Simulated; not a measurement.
## Piezoelectric tensor of BeSe

These are results of an electronic-structure code, DFT PBE, scalar-relativistic, plane waves, PAW, not measurements. Settings: 420 eV plane-wave cutoff, Γ-centred 8×8×8 mesh, fixed occupations. No spin polarisation.

The cell, relaxed at this level:
```yaml
crystal:
  lattice:
    - [0.00000, 2.58895, 2.58895]
    - [2.58895, 0.00000, 2.58895]
    - [2.58895, 2.58895, 0.00000]
  atoms:
    - { symbol: Be, position: [0.25000, 0.25000, 0.25000] }
    - { symbol: Se, position: [0.50000, 0.50000, 0.50000] }
```

The cell has the zinc blende type, in a space group that the Crystallography Open Database lists for this formula; it was reached from a generator's guess.

Q: Give the relaxed-ion proper piezoelectric stress tensor e_iJ (C/m², Voigt columns xx yy zz yz xz xy).

A:
```
x    0.000  0.000  0.000 -0.260  0.000  0.000
y    0.000  0.000  0.000  0.000 -0.260  0.000
z    0.000  0.000  0.000  0.000  0.000 -0.260
```
Signs follow the orientation of the cell as given.

Q: With the elastic constants (GPa, Voigt order)
```
127.4  49.0  49.0   0.0   0.0   0.0
 49.0 127.4  49.0   0.0   0.0   0.0
 49.0  49.0 127.4   0.0   0.0   0.0
  0.0   0.0   0.0  66.0   0.0   0.0
  0.0   0.0   0.0   0.0  66.0   0.0
  0.0   0.0   0.0   0.0   0.0  66.0
```
find the strain coefficients d = e·C⁻¹ (pC/N).

A:
```
x    0.00  0.00  0.00 -3.93  0.00  0.00
y    0.00  0.00  0.00  0.00 -3.93  0.00
z    0.00  0.00  0.00  0.00  0.00 -3.93
```

Cost: the PBE elastic-constant run behind this (2 atoms in its input) took 24 s of wall time on one thread of AMD EPYC 9R45 (Zen 5), with a peak memory of 0.44 GiB. Command: `dft run input.yaml --threads 1 --pin off --max-ram 2560MiB --backend cpu --events-out ev --progress --plain --runs-dir out`. The host was shared, and the program was a development build.
